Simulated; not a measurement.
**Polymorphs of Ca3Zn3Pd2**

Theory: DFT PBE, scalar-relativistic, plane waves, PAW. Settings: cutoff 420 eV, Γ-centred meshes spaced at most about 0.3 Å⁻¹, and about 0.25 Å⁻¹ or finer for metals (2π included), Gaussian smearing. No spin polarisation.

Formation energies are uncorrected and refer to the elements' standard structures at the same level.

These are static total energies at zero pressure. Larger cells and other orderings weren't all tried, so the list isn't exhaustive. The k mesh leaves some 4 meV/atom of noise in the energy of each metallic cell.

Invented guesses were relaxed alike, and ends that match in structure were merged. ΔE counts from the first row. Coordination counts all near atoms (those within 1.25 times the shortest distance at each site; a plus sign parts nearer from farther groups; a slash parts the counts of unlike sites).

```tsv
#	reached from	type and space group	atoms	Å³/atom	coordination	ΔE (meV/atom)	gap on mesh (eV)
1	Nb3V3Ge2 type (R32)	R32 (No. 155)	8	24.0	Ca 10, Zn 2+2, Pd 3+3	0	0.00
2	La2Sn3Pb3 type (Pmmm)	Pmmm (No. 47)	8	21.6	Ca 12/4+8, Zn 8/12/4+8, Pd 2+6	93	0.00
3	Ce2In3Sn3 type (Pmmm)	Pmmm (No. 47)	8	21.0	Ca 14/8+6, Zn 8+4/13, Pd 13	101	0.00
4	Mn3Fe3Ge2 type (P-6m2)	P-6m2 (No. 187)	8	23.5	Ca 6+6, Zn 4+4, Pd 6	150	0.00
```

The lowest: Space group R32 (No. 155), trigonal, a = 7.492 Å, c = 11.866 Å. Ca has 4 Pd at 3.12–3.23 Å and 6 Zn at 3.15–3.21 Å; Zn is surrounded by 2 Pd at 2.53 Å and 6 Ca at 3.15–3.21 Å; Pd is surrounded by 3 Zn at 2.53 Å and 6 Ca at 3.12–3.23 Å. Its energy over the elements is −0.46 eV/atom. It lies below the elements, which doesn't yet make it stable against other compounds or structures. An observed structure of this formula, if there is one, may be missing.

```cif
data_structure
_symmetry_space_group_name_H-M 'R32:H'
_symmetry_Int_Tables_number 155
_cell_length_a 7.4919
_cell_length_b 7.4919
_cell_length_c 11.8664
_cell_angle_alpha 90.000
_cell_angle_beta 90.000
_cell_angle_gamma 120.000
_cell_volume 576.81
loop_
_atom_site_label
_atom_site_type_symbol
_atom_site_symmetry_multiplicity
_atom_site_Wyckoff_symbol
_atom_site_fract_x
_atom_site_fract_y
_atom_site_fract_z
_atom_site_occupancy
Ca1 Ca 9 d 0.32730 0.32730 0.00000 1
Zn1 Zn 9 e 0.00729 0.34062 0.16667 1
Pd1 Pd 6 c 0.33333 0.66667 0.50349 1
```

The second: Space group Pmmm (No. 47), orthorhombic, a = 3.905 Å, b = 4.616 Å, c = 9.564 Å. Ca on a site of symmetry mm2 is surrounded by 6 Zn at 3.00–3.24 Å, 4 Pd at 3.07 Å, 2 Ca at 3.40 Å and 2 Ca at 3.91 Å; Ca on a site of symmetry mmm has 4 Zn at 3.02 Å, 4 Ca at 3.40 Å, 4 Pd at 3.61 Å and 2 Ca at 3.91 Å; around Zn on its first site lie 4 Pd at 2.62 Å, 4 Zn at 3.02 Å and 4 Ca at 3.24 Å; around Pd lie 2 Zn at 2.62 Å, 2 Zn at 2.90 Å, 4 Ca at 3.07 Å, 1 Pd at 3.50 Å and 2 Ca at 3.61 Å; 2 more sites not described. Counting all near atoms, the first has Ca 10, Zn 2+2, Pd 3+3 and the second has Ca 12/4+8, Zn 8/12/4+8, Pd 2+6. Cells relaxed within their symmetry can be saddle points.

```
CELL_PARAMETERS angstrom
3.90540 0.00000 0.00000
0.00000 4.61595 0.00000
0.00000 0.00000 9.56355
ATOMIC_POSITIONS crystal
Ca 0.50000 0.50000 0.73837
Ca 0.50000 0.50000 0.26163
Ca 0.50000 0.00000 0.00000
Zn 0.50000 0.00000 0.50000
Zn 0.00000 0.50000 0.00000
Zn 0.00000 0.50000 0.50000
Pd 0.00000 0.00000 0.68285
Pd 0.00000 0.00000 0.31715
```

Some types were kept out of the candidates beforehand, so the set may lack a known form.
